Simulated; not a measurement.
Input

```yaml
crystal:
  lattice:
    - [-2.0717647124, 2.5135086934, 1.8418440602]
    - [2.5135086934, -2.0717647124, 1.8418440602]
    - [4.2747217719, 4.2747217719, -1.0327891499]
  atoms:
    - { symbol: Yb, position: [0.0410953, 0.9589047, 0.0] }
    - { symbol: Yb, position: [0.7089047, 0.2910953, 0.5] }
hamiltonian:
  xc: blyp
  pseudopotentials:
    kind: paw
    paw:
      Yb: "pseudopotentials/Yb.paw"
basis:
  ecutwfc: 420
  fft_grid_basis: typed
kpoints:
  mp_grid: { grid: [16, 16, 9], shift: [0, 0, 0] }
magnetization:
  spin_polarized: false
scf:
  occupations: { method: fermi_dirac, width: 0.1 }
```

Output

```
band count auto-derived: 30 (N_el = 48.0; filled up to band 24; 29 by the electrons, moments and atoms)
Engine: dft, x86_64-unknown-linux-gnu
Pseudopotentials: kind: paw
Pseudopotential: Yb, paw, valence charge 24, recommended cutoff 420 eV (normal) 
Functional definition: BLYP
  parameter beta = 0.0042
  parameter a = 0.04918
  parameter b = 0.132
  parameter c = 0.2533
  parameter d = 0.349
  exchange = b88_x(beta = beta)
  correlation = lyp_c(a = a, b = b, c = c, d = d)
Crystal: 2 atoms, lattice volume = 74.295 Å³
Basis set: ecut = 420 eV, 1449 PW (Γ), exchange–correlation on 54×54×90 points (8 copies of the dense FFT grid, shifted against one another)
Bands: 30, of which v1, the nominal top of the filled ones, is band 24 counted from 1 (23 counted from 0)
Symmetry: 4 space group operations
Space group: C2/c (ITA 15), of the structure as read, at distance tolerance 4.2e-5 Å
k-points: 617 of 2304
Non-local potential: Yb, projectors of the file, l = 0: 3, l = 1: 2, l = 2: 2, l = 3: 3
PAW form: soft (Blöchl's): semilocal exchange-correlation on the pseudo side does not see the compensation charge
PAW frozen core: Yb, regenerated for the run's functional, and the local potential with it (the file was generated under x = pbe(κ = 0.804, μ = 0.2195149727645171), c = pbe(β = 0.06672455060314922))
PAW one-centre angular grid: Yb, 590 points (default); XC on 64 Gauss nodes
Initial density: superposition of atomic densities (neutral atoms: chi_scale 0, normalization atom), corrected by the library's trained network
Initial wavefunctions: pseudopotential atomic-orbital guess
Functional: x = b88, c = lyp
SCF iter   1: F=—  HF=-27636.719899 eV  |F-HF|=—  |Δ(HF+E_count)|=         —  Δρ=3.67e-3  dr2=7.74e-3  ethr=1.77e-3  ⟨swp⟩=6.1  Hψ=68878  notcnv=0
SCF iter   2: F=—  HF=-27636.709999 eV  |F-HF|=—  |Δ(HF+E_count)|=   9.90e-3  Δρ=2.41e-3  dr2=4.75e-3  ethr=1.61e-5  ⟨swp⟩=2.0  Hψ=39115  notcnv=0
SCF iter   3: F=—  HF=-27636.708745 eV  |F-HF|=—  |Δ(HF+E_count)|=   1.25e-3  Δρ=2.02e-3  dr2=4.49e-3  ethr=9.89e-6  ⟨swp⟩=2.0  Hψ=30148  notcnv=0
SCF iter   4: F=—  HF=-27636.708727 eV  |F-HF|=—  |Δ(HF+E_count)|=   1.88e-5  Δρ=1.33e-3  dr2=2.01e-3  ethr=9.36e-6  ⟨swp⟩=1.0  Hψ=18510  notcnv=0
SCF iter   5: F=—  HF=-27636.708891 eV  |F-HF|=—  |Δ(HF+E_count)|=   1.64e-4  Δρ=8.13e-5  dr2=4.26e-6  ethr=4.19e-6  ⟨swp⟩=2.5  Hψ=29404  notcnv=0
SCF iter   6: F=—  HF=-27636.708883 eV  |F-HF|=—  |Δ(HF+E_count)|=   7.60e-6  Δρ=3.27e-5  dr2=6.19e-7  ethr=8.87e-9  ⟨swp⟩=3.0  Hψ=47347  notcnv=0
SCF iter   7: F=-27636.708884 eV  HF=-27636.708884 eV  |F-HF|=5.38e-8  |Δ(HF+E_count)|=   3.32e-7  Δρ=1.09e-5  dr2=7.85e-8  ethr=2.08e-10  ⟨swp⟩=4.6  Hψ=65417  notcnv=0
SCF 1 converged in 7 iterations: F = -27636.708884 eV  dr2 = 7.85e-8
SCF converged after 7 iterations
Free energy (F): -27636.708884 eV
Harris-Foulkes:  -27636.708884 eV  (|F-HF|=5.38e-8)
Internal energy: -27636.541283 eV  (E = F + TS)
E sigma→0 (E₀):  -27636.625083 eV
Entropy (-TS):   -0.167601 eV (-83.801 meV/atom)
Fermi energy:    10.722523 eV
--- Per-component energies (eV) ---
  E_band       = -5.023998
  E_kinetic    = 706.685422
  E_local      = -12703.253076  (includes V_loc(G=0)·N_el)
  E_nonlocal   = 1093.029019
  E_hartree    = 5527.404623
  E_xc         = -320.306303
  E_vxc        = -398.292598  (∫ρ·V_xc dr)
  E_paw        = -14760.762119  (= ΣΔE_a)
  E_vpaw       = 242.026347  (= ΣTr[D̂ρ^β])
  E_aug_tail   = 0.000005  (compensation charges beyond the density's cutoff)
  E_ewald      = -7179.371329
  E_core_change = 0.032475  (= ΣΔE_core)
  E_smearing   = -0.167601  (= −TS)
  E_closure    = 0.000000  (closes the sum)
  Σ components = -27636.708884   (vs F -27636.708884, Δ=0.00e0)
```

Cost: the run behind this (2 atoms in its input) took 16 s of wall time on 2 threads of Intel Xeon 6975P-C (Granite Rapids). The host was shared, and the program was a development build.
